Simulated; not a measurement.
An input:

```yaml
crystal:
  lattice:
    - [3.7622888978, 0.0, 0.0]
    - [-1.8811444489, 3.2582377619, 0.0]
    - [0.0, 0.0, 12.1993593427]
  atoms:
    - { symbol: Na, position: [0.0, 1.0, 0.0] }
    - { symbol: Na, position: [0.0, 1.0, 0.5] }
    - { symbol: Na, position: [0.3333333333, 0.6666666667, 0.25] }
    - { symbol: Na, position: [0.6666666667, 0.3333333333, 0.75] }
hamiltonian:
  xc: blyp
  pseudopotentials:
    kind: paw
    paw:
      Na: "pseudopotentials/Na.paw"
basis:
  ecutwfc: 420
  fft_grid_basis: typed
kpoints:
  mp_grid: { grid: [13, 13, 4], shift: [0, 0, 0] }
magnetization:
  spin_polarized: false
scf:
  occupations: { method: fermi_dirac, width: 0.1 }
output:
  stress: true
```

Output

```
Engine: dft, aarch64-unknown-linux-gnu
Pseudopotentials: kind: paw
Pseudopotential: Na, paw, valence charge 9, recommended cutoff 420 eV (normal) 
Functional definition: BLYP
  parameter beta = 0.0042
  parameter a = 0.04918
  parameter b = 0.132
  parameter c = 0.2533
  parameter d = 0.349
  exchange = b88_x(beta = beta)
  correlation = lyp_c(a = a, b = b, c = c, d = d)
Crystal: 4 atoms, lattice volume = 149.545 Å³
Basis set: ecut = 420 eV, 2957 PW (Γ), exchange–correlation on 54×54×180 points (8 copies of the dense FFT grid, shifted against one another)
Bands: 22, of which v1, the nominal top of the filled ones, is band 18 counted from 1 (17 counted from 0)
Symmetry: 24 space group operations
Space group: P63/mmc (ITA 194), of the structure as read, at distance tolerance 5.3e-5 Å
k-points: 63 of 676
Non-local potential: Na, projectors of the file, l = 0: 3, l = 1: 2, l = 2: 1
PAW form: soft (Blöchl's): semilocal exchange-correlation on the pseudo side does not see the compensation charge
PAW frozen core: Na, regenerated for the run's functional, and the local potential with it (the file was generated under x = pbe(κ = 0.804, μ = 0.2195149727645171), c = pbe(β = 0.06672455060314922))
PAW one-centre angular grid: Na, 110 points (default); XC on 96 Gauss nodes
Initial density: superposition of atomic densities (neutral atoms: chi_scale 0, normalization atom), corrected by the library's trained network
Initial wavefunctions: pseudopotential atomic-orbital guess
Functional: x = b88, c = lyp
SCF iter   1: F=—  HF=-5957.470101 eV  |F-HF|=—  |Δ(HF+E_count)|=         —  Δρ=1.04e-3  dr2=1.86e-3  ethr=1.77e-3  ⟨swp⟩=4.6  Hψ=5507  notcnv=0
SCF iter   2: F=—  HF=-5957.469868 eV  |F-HF|=—  |Δ(HF+E_count)|=   2.33e-4  Δρ=8.31e-4  dr2=1.17e-3  ethr=5.17e-6  ⟨swp⟩=2.0  Hψ=3045  notcnv=0
SCF iter   3: F=—  HF=-5957.471294 eV  |F-HF|=—  |Δ(HF+E_count)|=   1.43e-3  Δρ=4.55e-4  dr2=3.74e-4  ethr=3.24e-6  ⟨swp⟩=2.6  Hψ=2604  notcnv=0
SCF iter   4: F=—  HF=-5957.471635 eV  |F-HF|=—  |Δ(HF+E_count)|=   3.41e-4  Δρ=3.00e-4  dr2=1.03e-4  ethr=1.04e-6  ⟨swp⟩=3.0  Hψ=2344  notcnv=0
SCF iter   5: F=—  HF=-5957.471727 eV  |F-HF|=—  |Δ(HF+E_count)|=   9.22e-5  Δρ=1.78e-4  dr2=2.04e-5  ethr=2.86e-7  ⟨swp⟩=2.0  Hψ=2591  notcnv=0
SCF iter   6: F=—  HF=-5957.471714 eV  |F-HF|=—  |Δ(HF+E_count)|=   1.33e-5  Δρ=4.98e-5  dr2=2.29e-6  ethr=5.65e-8  ⟨swp⟩=2.0  Hψ=2538  notcnv=0
SCF iter   7: F=-5957.471715 eV  HF=-5957.471715 eV  |F-HF|=1.52e-8  |Δ(HF+E_count)|=   1.23e-6  Δρ=8.72e-6  dr2=6.27e-8  ethr=2.78e-10  ⟨swp⟩=2.8  Hψ=5522  notcnv=0
SCF 1 converged in 7 iterations: F = -5957.471715 eV  dr2 = 6.27e-8
SCF converged after 7 iterations
Free energy (F): -5957.471715 eV
Harris-Foulkes:  -5957.471715 eV  (|F-HF|=1.52e-8)
Internal energy: -5957.402996 eV  (E = F + TS)
E sigma→0 (E₀):  -5957.437356 eV
Entropy (-TS):   -0.068719 eV (-17.180 meV/atom)
Fermi energy:    2.127350 eV
--- Per-component energies (eV) ---
  E_band       = -962.750830
  E_kinetic    = 479.906167
  E_local      = -5774.358310  (includes V_loc(G=0)·N_el)
  E_nonlocal   = 453.304370
  E_hartree    = 2116.406482
  E_xc         = -150.950158
  E_vxc        = -194.278836  (∫ρ·V_xc dr)
  E_paw        = -1066.806564  (= ΣΔE_a)
  E_vpaw       = -160.127811  (= ΣTr[D̂ρ^β])
  E_aug_tail   = -0.000084  (compensation charges beyond the density's cutoff)
  E_ewald      = -2014.914914
  E_core_change = 0.010013  (= ΣΔE_core)
  E_smearing   = -0.068719  (= −TS)
  E_closure    = -0.000000  (closes the sum)
  Σ components = -5957.471715   (vs F -5957.471715, Δ=0.00e0)
--- Stress (GPa, compression-positive) ---
        0.004625       0.000000       0.000000
       -0.000000       0.004625       0.000000
        0.000000       0.000000       0.045176
  P = ⅓ Tr σ = 0.0181 GPa (0.181 kbar)
```

The BLYP equation of state behind this (4 atoms in its input) took 6.2 s of wall time on 2 threads (processor not recorded). The program was a development build.
